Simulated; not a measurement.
**PbI₂ (fluorite structure)**

Computed with an electronic-structure code (plane waves, PAW, 420 eV cutoff): PBE, scalar-relativistic, no spin polarisation, Γ-centred 8×8×8 mesh, 0.05 eV Gaussian smearing. The datasets are the program's generated set soft_2.

```xyz
3
Lattice="0.0000 3.9826 3.9826 3.9826 0.0000 3.9826 3.9826 3.9826 0.0000" Properties=species:S:1:pos:R:3 pbc="T T T"
Pb    0.0000    0.0000    0.0000
I     1.9913    1.9913    1.9913
I     5.9739    5.9739    5.9739
```

The start was a prototype's sites filled with these elements. The Crystallography Open Database lists the compound in space groups P-3m1, R-3m, P63mc, so this is a trial structure.

The cell above was scaled in volume, its shape and atoms being fixed by the lattice's symmetry. Energies are counted from the cell above.

Cell and atoms are those of this level's equilibrium.

| V (Å³/atom) | ΔE (meV/atom) | P (GPa) | gap on the mesh (eV) |
| --- | --- | --- | --- |
| 39.80 | 11.3 | 1.6 | 1.65 |
| 40.43 | 5.8 | 1.1 | 1.66 |
| 41.27 | 1.4 | 0.5 | 1.67 |
| 42.11 | 0.0 | 0.0 | 1.68 |
| 42.95 | 1.2 | -0.5 | 1.69 |
| 43.80 | 4.9 | -0.9 | 1.69 |
| 45.06 | 14.2 | -1.4 | 1.69 |
| 46.32 | 27.5 | -1.9 | 1.69 |

(1) What do the points give for the equilibrium volume, the bulk modulus and its pressure derivative (third-order Birch–Murnaghan)?

Answer:

(1) V0 = 42.12 Å³/atom, B0 = 25 GPa, B0′ = 4.8.

B0·V0 = 25.2 GPa × 42.12 Å³ = 6.63 eV/atom sets the scale: near the minimum ΔE ≈ ½ B0 V0 x², with x = V/V0 − 1, and a pressure of 0.25 GPa squeezes the volume by about 1 %. At the ends of the curve: x = −5.5 % predicts 10.1 meV/atom and the run gives 11.3; x = +10.0 % predicts 33.0 meV/atom and the run gives 27.5. Compression costs more and expansion less than the parabola says, since the crystal stiffens as it shrinks; B0′ measures that.

Kohn–Sham gaps of semilocal functionals lie under measured ones, often by a third or more. No spin–orbit coupling, a notable omission for heavy elements.

Run times: 8 of the runs behind this (PBE single point; inputs of 3 atoms) took 5.9 to 39 s of wall time each (median 6.4 s), on 2 threads of Arm Neoverse N1. Launch command: `dft run input.yaml --threads 2 --pin off --max-ram 2662MiB --backend cpu --events-out ev --progress --plain --runs-dir out`. The hosts were shared, so the times are rough. The program was a development build.
